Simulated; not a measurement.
Piezoelectric tensor of BeSe

Computed with an electronic-structure code, DFT PBE, scalar-relativistic, plane waves, PAW. Settings: 420 eV plane-wave cutoff, Γ-centred 10×10×4 mesh, fixed occupations. No spin polarisation.

The cell, relaxed at this level:
```xyz
4
Lattice="3.6505 0.0000 0.0000 -1.8252 3.1614 0.0000 0.0000 0.0000 6.0191" Properties=species:S:1:pos:R:3 pbc="T T T"
Be    0.0000    2.1076    5.6397
Be    1.8252    1.0538    2.6301
Se    1.8252    1.0538    0.3794
Se    0.0000    2.1076    3.3890
```

The structure comes from a generated guess, relaxed at this level; another structure or a mixture of phases may lie lower.

(1) Give the relaxed-ion proper piezoelectric stress tensor e_iJ (C/m², Voigt columns xx yy zz yz xz xy).

(2) With the elastic constants (GPa, Voigt order)
C11 = 150.7, C12 = 43.2, C13 = 28.3, C22 = 150.7, C23 = 28.3, C33 = 173.0, C44 = 44.5, C55 = 44.5, C66 = 53.8 GPa; the others vanish.
find the strain coefficients d = e·C⁻¹ (pC/N).

Answers

(1)
```
x    0.000  0.000  0.000  0.000 -0.109  0.000
y    0.000  0.000  0.000 -0.109  0.000  0.000
z   -0.112 -0.112  0.343  0.000  0.000  0.000
```
Signs follow the orientation of the cell as given.

(2)
```
x    0.00  0.00  0.00  0.00 -2.45  0.00
y    0.00  0.00  0.00 -2.45  0.00  0.00
z   -0.91 -0.91  2.28  0.00  0.00  0.00
```

Timing: the PBE elastic-constant run behind this (4 atoms in its input) took 8 min on one thread of Arm Neoverse V1, with a peak memory of 0.53 GiB. Launch command: `dft run input.yaml --threads 1 --pin off --max-ram 2048MiB --backend cpu --events-out ev --progress --plain --runs-dir out`. The host was shared with other jobs. The program was a development build.
